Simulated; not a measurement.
Is this ZrS structure a true minimum?

The cell was reached from a generator's guess, though it ends in a space group that the Crystallography Open Database lists for this formula.

All numbers below come from DFT PBE, scalar-relativistic, plane waves, PAW. Cutoff 420 eV; k points 18×18×18 on the computed 2-atom cell (Γ-centred); Gaussian smearing, width 0.10 eV; no spin polarisation.

The cell below (2 atoms, space group Fm-3m (No. 225)) is relaxed within its symmetry.

```
Zr S
1.0
     0.00000    2.61392    2.61392
     2.61392    0.00000    2.61392
     2.61392    2.61392    0.00000
Zr S
1 1
Direct
  0.00000 0.00000 0.00000
  0.50000 0.50000 0.50000
```

For the test a repeat of it with 8 atoms (edges 3.70, 6.40, 6.40 Å) was strained at random (σ = 1.5 % a component), the atoms were moved at random (σ = 0.15 Å), and all was relaxed again on a coarse 6×4×4 mesh (in the run’s order of axes) with 0.20 eV smearing, with no symmetry imposed.

Question: Is the structure stable against such a distortion?

Answer: It doesn't return. The energy falls by 88 meV/atom on that mesh, the volume changes by 0.8 %, and the end has space group C2/m (No. 12) at a loose tolerance. Relaxed again on a 14×14×8 mesh with 0.10 eV smearing, the new structure lies 87 meV/atom below the first (mesh in the axes of the run's cell; the cell below is made exact in the group named). Space group C2/m (No. 12), monoclinic, a = 5.107 Å, b = 5.107 Å, c = 5.517 Å, β = 90.3°. Zr is surrounded by 5 S at 2.61–2.67 Å, 1 S at 2.85 Å and 4 Zr at 3.21–3.37 Å; S is surrounded by 5 Zr at 2.61–2.67 Å and 1 Zr at 2.85 Å.

```yaml
crystal:
  lattice:
    - [2.55371, -2.55369, 0.00000]
    - [2.55371, 2.55369, 0.00000]
    - [-0.02585, 0.00000, 5.51668]
  atoms:
    - { symbol: Zr, position: [0.25936, 0.25936, 0.31166] }
    - { symbol: Zr, position: [0.74064, 0.74064, 0.68834] }
    - { symbol: S, position: [0.75722, 0.75722, 0.20392] }
    - { symbol: S, position: [0.24278, 0.24278, 0.79608] }
```

Wall-clock times, where recorded: PBE single point (8 atoms), 11 s; PBE cell relaxation (3 runs, 2 to 8 atoms), 25 s to 6.1 min each. They ran on one thread of Arm Neoverse V2. Launch command: `dft run input.yaml --threads 1 --pin off --max-ram 2560MiB --backend cpu --events-out ev --progress --plain --runs-dir out`. Each time covers all that its run computed. The hosts were shared, and the program was a development build.
